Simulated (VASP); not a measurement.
# YN: relaxation of the atoms with PBE+D3(BJ)

Slab: YN, a slab with vacuum.

```
Y N
1.0
     3.44099    0.00000    0.00000
     0.00000    4.86630    0.00000
     0.00000    0.00000   26.04349
Y N
8 8
Cartesian
  0.0000 0.0000 7.0000
  1.7205 2.4331 8.7205
  0.0000 0.0000 10.4410
  1.7205 2.4331 12.1615
  0.0000 0.0000 13.8820
  1.7205 2.4331 15.6025
  0.0000 0.0000 17.3229
  1.7205 2.4331 19.0435
  0.0000 2.4331 7.0000
  1.7205 0.0000 8.7205
  0.0000 2.4331 10.4410
  1.7205 0.0000 12.1615
  0.0000 2.4331 13.8820
  1.7205 0.0000 15.6025
  0.0000 2.4331 17.3229
  1.7205 0.0000 19.0435
```

The cell was built by a generator and needn't be a form met in nature.

* Program: VASP 6.6.1
* Task: relaxation of the atoms
* Functional: PBE
* Dispersion: D3(BJ)
* Potentials or basis: VASP PAW PBE potentials, release 64 (Y_sv, N)
* Cutoff: 520 eV
* k mesh: 8 × 5 × 1
* Occupations: gaussian, width 0.03 eV
* Spin: no spin polarisation
* Dipole correction: yes
* Further INCAR settings: ALGO = Normal; EDIFF = 1e-06; IBRION = 2; EDIFFG = -0.01; NSW = 90

```json
{"Energy gained by relaxing": "45.7 meV/atom", "Ionic steps": "15", "Largest force after relaxing": "0.009 eV/Å", "Band gap on the k mesh": "0.29 eV, indirect (least direct gap 0.45 eV)", "Dispersion energy per atom": "-0.270 eV"}
```

Forces in eV/Å, atoms in the order of the input:
```
Y    0.000  0.000 -0.009
Y    0.000  0.000  0.006
Y    0.000  0.000  0.000
Y    0.000  0.000 -0.001
Y    0.000  0.000  0.001
Y    0.000  0.000  0.000
Y    0.000  0.000 -0.006
Y    0.000  0.000  0.009
N    0.000  0.000 -0.001
N    0.000  0.000  0.006
N    0.000  0.000  0.004
N    0.000  0.000 -0.004
N    0.000  0.000  0.004
N    0.000  0.000 -0.004
N    0.000  0.000 -0.006
N    0.000  0.000  0.001
```

Step by step:
```
step  energy change (eV)  largest force (eV/Å)  pressure (GPa)
   1              0.0000                1.3684           -2.19
   2             -0.4687                0.8329           -1.55
   3             -0.6389                0.5008           -0.58
   4             -0.7042                0.2470           -0.46
   5             -0.7142                0.3133           -0.36
   6             -0.7266                0.1424           -0.38
   7             -0.7268                0.1688           -0.39
   8             -0.7300                0.0299           -0.38
   9             -0.7300                0.0221           -0.38
  10             -0.7302                0.0164           -0.37
  11             -0.7304                0.0323           -0.35
  12             -0.7305                0.0197           -0.33
  13             -0.7307                0.0285           -0.30
  14             -0.7308                0.0174           -0.28
  15             -0.7308                0.0088           -0.25
```

Final structure:
```xyz
16
Lattice="3.4410 0.0000 0.0000 0.0000 4.8663 0.0000 0.0000 0.0000 26.0435" Properties=species:S:1:pos:R:3 pbc="T T T"
Y     0.0000    0.0000    7.0884
Y     1.7205    2.4331    8.6296
Y     0.0000    0.0000   10.4782
Y     1.7205    2.4331   12.1297
Y     0.0000    0.0000   13.9138
Y     1.7205    2.4331   15.5653
Y     0.0000    0.0000   17.4138
Y     1.7205    2.4331   18.9551
N     0.0000    2.4331    7.1700
N     1.7205    0.0000    8.5697
N     0.0000    2.4331   10.5219
N     1.7205    0.0000   12.0891
N     0.0000    2.4331   13.9544
N     1.7205    0.0000   15.5216
N     0.0000    2.4331   17.4737
N     1.7205    0.0000   18.8735
```

Levels at points of the mesh, in eV from the valence-band top:
```csv
k point,band 62,band 63,band 64,band 65,band 66,band 67
"(0.00, 0.00, 0.00)",-0.17,-0.11,0.00,0.60,0.90,1.53
"(0.50, 0.00, 0.00)",-0.71,-0.18,-0.17,0.58,0.58,1.47
```

Wall time 39 min on 4 MPI ranks on Intel(R) Xeon(R) Platinum 8259CL CPU @ 2.50GHz (Skylake/Cascade Lake), on a shared host, peak memory 0.77 GiB a rank.
